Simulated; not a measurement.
input.yaml

```yaml
crystal:
  lattice:
    - [14.0, 0.0, 0.0]
    - [0.0, 14.4, 0.0]
    - [0.0, 0.0, 14.8]
  atoms:
    - { symbol: Ru, position: [0.5, 0.5, 0.5], spin: 6.0 }
  symmetry: { detect: false, time_reversal: true }
hamiltonian:
  xc: lda
  pseudopotentials:
    kind: paw
    paw:
      Ru: "pseudopotentials/Ru.paw"
basis:
  ecutwfc: 420
  fft_grid_basis: typed
kpoints:
  mp_grid: { grid: [1, 1, 1], shift: [0, 0, 0] }
magnetization:
  spin_polarized: true
scf:
  occupations: { method: fermi_dirac, width: 0.01 }
```

Terminal output

```
Warning: the record states the generating functional pbe (its physics header spells it `PBE`), which answers neither for hamiltonian.xc's functional nor for the lda family's — results may be inconsistent (PPs are generated against a specific XC)
Warning: where an SCF of this run starts from atoms to list the orders of its open shells, Ru (site 0, from 0) starts with 3.00 μB on its 4d shell and 1.00 μB on its 5s shell, in the place of the 6.00 μB that the deck gives it: its open shells can hold no more by Hund's first rule. To start from spheres of the given moment, type scf.initial_density.shell_occupations: []
Engine: dft, aarch64-unknown-linux-gnu
Pseudopotentials: kind: paw
Pseudopotential: Ru, paw, valence charge 16, recommended cutoff 420 eV (normal) 
Functional definition: SPW92
  exchange = slater_x
  correlation = pw_c
Crystal: 1 atoms, lattice volume = 2983.680 Å³
Basis set: ecut = 420 eV, 58327 PW (Γ)
Bands: 15, of which v1, the nominal top of the filled ones, is band 8 counted from 1 (7 counted from 0)
Symmetry: 1 space group operations
k-points: 1
Non-local potential: Ru, projectors of the file, l = 0: 3, l = 1: 2, l = 2: 2, l = 3: 1
PAW form: soft (Blöchl's): semilocal exchange-correlation on the pseudo side does not see the compensation charge
PAW frozen core: Ru, regenerated for the run's functional, and the local potential with it (the file was generated under x = pbe(κ = 0.804, μ = 0.2195149727645171), c = pbe(β = 0.06672455060314922))
PAW one-centre angular grid: Ru, 590 points (default); XC on 64 Gauss nodes
Initial density: superposition of atomic densities (neutral atoms: chi_scale 0, normalization atom)
Starting moments: Σ|m| = 6 μB on 1 of 1 site
Initial wavefunctions: pseudopotential atomic-orbital guess
Functional: x = slater, c = lda
iter 1 solved again at ethr=3.04e-5 eV; its pass at ethr=3.10e-3 eV (dr2=4.86e-3 eV) is discarded
SCF iter   1: F=—  HF=-5749.341814 eV  |F-HF|=—  |Δ(HF+E_count)|=         —  Δρ=3.39e-4 (↑3.39e-4 ↓2.74e-4)  dr2=4.93e-3  dr2_m=1.16e-3  M=4.000 μB ∫|m|=4.001 μB  β_m=0.65  ethr=3.04e-5  ⟨swp⟩=4.5  Hψ=275  notcnv=0
Mixer restart at iter 1: flushing history
spin=Collinear: Resta preconditioning applied to the charge; magnetization (m = ρ↑ − ρ↓) channel mixes plain (no charge-response kernel on spin).
SCF iter   2: F=—  HF=-5749.341612 eV  |F-HF|=—  |Δ(HF+E_count)|=   2.02e-4  Δρ=1.38e-4 (↑1.38e-4 ↓1.32e-4)  dr2=1.24e-3  dr2_m=1.39e-4  M=4.000 μB ∫|m|=4.001 μB  β_m=0.52  ethr=3.04e-5  ⟨swp⟩=3.5  Hψ=62  notcnv=0
SCF iter   3: F=—  HF=-5749.609527 eV  |F-HF|=—  |Δ(HF+E_count)|=         —  Δρ=8.22e-3 (↑7.11e-5 ↓8.22e-3)  dr2=3.94e-1  dr2_m=4.62e-1  M=4.000 μB ∫|m|=4.004 μB  β_m=1.00  ethr=7.73e-6  ⟨swp⟩=4.0  Hψ=63  notcnv=0  κ⁻¹=1.0e0(r=1)
SCF iter   4: F=—  HF=-5749.511017 eV  |F-HF|=—  |Δ(HF+E_count)|=   9.85e-2  Δρ=4.64e-4 (↑4.64e-4 ↓1.10e-4)  dr2=1.16e-3  dr2_m=1.86e-3  M=4.000 μB ∫|m|=4.006 μB  β_m=0.52  ethr=3.13e-4  ⟨swp⟩=2.5  Hψ=57  notcnv=0
SCF iter   5: F=—  HF=-5749.511175 eV  |F-HF|=—  |Δ(HF+E_count)|=   1.57e-4  Δρ=2.25e-4 (↑2.25e-4 ↓6.19e-5)  dr2=1.83e-4  dr2_m=5.16e-4  M=4.000 μB ∫|m|=4.006 μB  β_m=0.75  ethr=7.22e-6  ⟨swp⟩=4.0  Hψ=70  notcnv=0  defer=1
SCF iter   6: F=—  HF=-5749.511357 eV  |F-HF|=—  |Δ(HF+E_count)|=   1.83e-4  Δρ=6.81e-5 (↑6.81e-5 ↓2.37e-5)  dr2=8.54e-5  dr2_m=2.77e-5  M=4.000 μB ∫|m|=4.006 μB  β_m=0.65  ethr=1.14e-6  ⟨swp⟩=2.0  Hψ=53  notcnv=0  defer=1
SCF iter   7: F=—  HF=-5749.511334 eV  |F-HF|=—  |Δ(HF+E_count)|=   2.36e-5  Δρ=9.16e-6 (↑9.16e-6 ↓3.46e-6)  dr2=1.32e-6  dr2_m=4.77e-7  M=4.000 μB ∫|m|=4.006 μB  β_m=0.73  ethr=5.34e-7  ⟨swp⟩=3.0  Hψ=51  notcnv=0  defer=1
SCF iter   8: F=—  HF=-5749.511333 eV  |F-HF|=—  |Δ(HF+E_count)|=   2.83e-7  Δρ=1.52e-6 (↑1.52e-6 ↓7.40e-7)  dr2=6.89e-8  dr2_m=1.59e-8  M=4.000 μB ∫|m|=4.006 μB  β_m=0.85  ethr=8.26e-9  ⟨swp⟩=2.5  Hψ=46  notcnv=0  defer=1
iter 9 did not close the SCF: its close was put off for the exchange–correlation potential of the local minority spin (scf_convergence_deferred on its scf_iter line)
SCF iter   9: F=-5749.511333 eV  HF=-5749.511333 eV  |F-HF|=1.98e-9  |Δ(HF+E_count)|=   3.74e-9  Δρ=8.04e-7 (↑8.25e-8 ↓8.04e-7)  dr2=7.40e-9  dr2_m=4.52e-9  M=4.000 μB ∫|m|=4.006 μB  β_m=0.79  ethr=4.31e-10  ⟨swp⟩=1.0  Hψ=80  notcnv=0
SCF iter  10: F=-5749.511331 eV  HF=-5749.511331 eV  |F-HF|=2.76e-10  |Δ(HF+E_count)|=   2.03e-6  Δρ=4.56e-7 (↑4.02e-8 ↓4.56e-7)  dr2=2.11e-9  dr2_m=1.60e-9  M=4.000 μB ∫|m|=4.006 μB  ethr=4.62e-11  ⟨swp⟩=1.0  Hψ=99  notcnv=0
SCF 1 converged in 10 iterations: F = -5749.511331 eV  dr2 = 2.11e-9
iteration 10: the least curvature of the free energy that was read at this close is 0.000 (0.111 in the run's own bands): near zero (its residual is 0.008), and the free energy falls along no way that was tried (none was if the reading's last walks met no value under 0.05)
SCF converged after 10 iterations
Magnetization: 4.0000 μB (10.0000 up, 6.0000 down)
Absolute magnetization: 4.0049 μB (∫|ρ↑−ρ↓|, with the PAW one-centre terms)
Spin contamination: 0.0011 ħ² per cell (⟨S²⟩ above its minimum at these occupations)
Per-site moments (μB) at R_I (Å): [(3.999958558991146, 5.775)]
Free energy (F): -5749.511331 eV
Harris-Foulkes:  -5749.511331 eV  (|F-HF|=2.76e-10)
Internal energy: -5749.511331 eV  (E = F + TS)
E sigma→0 (E₀):  -5749.511331 eV
Entropy (-TS):   -0.000000 eV (-0.000 meV/atom)
Fermi energy:    -4.017768 eV
--- Per-component energies (eV) ---
  E_band       = -471.493161
  E_kinetic    = 513.050154
  E_local      = -4579.618492  (includes V_loc(G=0)·N_el)
  E_nonlocal   = 358.651433
  E_hartree    = 1848.131816
  E_xc         = -181.594517
  E_vxc        = -228.684704  (∫ρ·V_xc dr)
  E_paw        = -3345.729537  (= ΣΔE_a)
  E_vpaw       = -231.155099  (= ΣTr[D̂ρ^β])
  E_aug_tail   = -0.000231  (compensation charges beyond the density's cutoff)
  E_ewald      = -362.973644
  E_core_change = 0.571685  (= ΣΔE_core)
  E_smearing   = -0.000000  (= −TS)
  E_closure    = 0.000000  (closes the sum)
  Σ components = -5749.511331   (vs F -5749.511331, Δ=0.00e0)
--- Band table (eV) ---
  k-point 0 ↑: bands = ["-76.9032", "-47.0368", "-47.0368", "-47.0367", "-6.1924", "-6.1924", "-6.1924", "-5.5897", "-5.5897", "-4.8195", "-1.1244", "-1.1236", "-1.1225", "-0.0060", "0.6517"]
  k-point 0 ↓: bands = ["-75.1163", "-45.1401", "-45.1401", "-45.1400", "-4.1836", "-4.1836", "-3.8479", "-3.8479", "-3.8479", "-3.4916", "-0.4127", "-0.4094", "-0.4055", "0.0447", "0.6756"]
```

Launched by

```sh
dft run input.yaml --threads 4 --pin off --max-ram 8192MiB --backend cpu --events-out ev --progress --plain --runs-dir out
```

On 4 threads of Arm Neoverse V1 (shared host) this took about 24 s of wall time and 88 s of CPU time, with 1.4 GiB at the peak.
